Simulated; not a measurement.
# ZrO2: the crystal squeezed far

An exercise on one series of results from a longer session: the logs are not shown, and one member is left open.

Program: an electronic-structure code. Level of theory: DFT r²SCAN, with the methods named in each step. These are calculated values, not measurements.

### Starting point

Symmetry: Fm-3m, No. 225, cubic system. Conventional cell: a = 5.090 Å, b = 5.090 Å, c = 5.090 Å, α = 90.00°, β = 90.00°, γ = 90.00°. Around Zr (site symmetry m-3m) lie 8 O at 2.20 Å. O (site symmetry -43m) is surrounded by 4 Zr at 2.20 Å.

Coordinates:

```xyz
3
Lattice="0.0000 2.5448 2.5448 2.5448 0.0000 2.5448 2.5448 2.5448 0.0000" Properties=species:S:1:pos:R:3 pbc="T T T"
Zr    0.0000    0.0000    0.0000
O     1.2724    1.2724    1.2724
O     3.8172    3.8172    3.8172
```

Whether this phase is the stable one at these pressures isn't tested.

Atoms are numbered in the order of the input: Zr1, O2, O3.

The first run:

The input, input.yaml:

```yaml
crystal:
  lattice:
    - [0.0, 2.544773373, 2.544773373]
    - [2.544773373, 0.0, 2.544773373]
    - [2.544773373, 2.544773373, 0.0]
  atoms:
    - { symbol: Zr, position: [0.0, 0.0, 0.0] }
    - { symbol: O, position: [0.25, 0.25, 0.25] }
    - { symbol: O, position: [0.75, 0.75, 0.75] }
kpoints:
  mp_grid: { grid: [12, 12, 12] }
  band_path:
    path:
      - [0.0, 0.0, 0.0]
      - [0.5, 0.0, 0.5]
      - [0.625, 0.25, 0.625]
      - [0.375, 0.375, 0.75]
      - [0.0, 0.0, 0.0]
      - [0.5, 0.5, 0.5]
      - [0.5, 0.25, 0.75]
      - [0.5, 0.0, 0.5]
    npoints: 14
scf:
  occupations: { method: fermi_dirac, width: 0.05 }
hamiltonian:
  xc: r2scan
  pseudopotentials: { kind: all_electron, lapw: { basis_error: 0.001 } }
output:
  forces: true
  stress: true
  eigenvalues: true
  populations: true
  dos: { projected: true, de: 0.2, e_range: [-14, 8] }
```

Run with:

```bash
dft run input.yaml --threads 1 --pin off --max-ram 3072MiB --backend cpu --events-out ev --progress --plain --runs-dir out
```

Among the steps run: The reference volume, LAPW; Volume scaled by 1, crystal datasets; Volume scaled by 0.94, LAPW; Volume scaled by 0.88, LAPW; Volume scaled by 0.8, LAPW; Volume scaled by 0.72, LAPW; Volume scaled by 0.62, LAPW; Volume scaled by 0.62, crystal datasets.

One table of the session follows, with a row left open; its other results are not shown here.

| method | volume over the first | volume (Å³/atom) | pressure (GPa) | gap on the k mesh (eV) |
| --- | --- | --- | --- | --- |
| LAPW | 1 | 10.986 | -0.16 | 3.88 |
| LAPW | 0.94 | 10.327 | 17.87 | 4.07 |
| LAPW | 0.88 | 9.668 | 42.53 | 4.26 |
| LAPW | 0.8 | 8.789 | 90.42 | 4.52 |
| LAPW | 0.72 | ? | ? | ? |
| LAPW | 0.62 | 6.812 | 323.72 | 5.06 |
| PAW | 1 | 10.986 | -0.03 | 3.89 |
| PAW | 0.94 | 10.327 | 18.04 | 4.08 |
| PAW | 0.88 | 9.668 | 42.74 | 4.27 |
| PAW | 0.8 | 8.789 | 90.72 | 4.52 |
| PAW | 0.72 | 7.910 | 165.37 | 4.77 |
| PAW | 0.62 | 6.812 | 324.40 | 5.07 |
| PAW (cutoff 300 eV) | 0.62 | 6.812 | 320.44 | 4.98 |
| crystal datasets | 1 | 10.986 | -0.15 | 3.88 |
| crystal datasets | 0.62 | 6.812 | 323.73 | 5.06 |

**Question.** Estimate the row for LAPW, 0.72.

**Answer.** volume (Å³/atom): 7.910; pressure (GPa): 164.92; gap on the k mesh (eV): 4.76.

To keep in mind: Warnings in the runs' records: crystal datasets made, cutoff below recommended.

Cost: 16 timed runs behind this (inputs of 3 atoms) needed 1.7 to 30 s of wall time each (median 16 s), on one thread of AMD EPYC 7R43 (Zen 3). The hosts were shared, so the times are rough. The program was a development build.
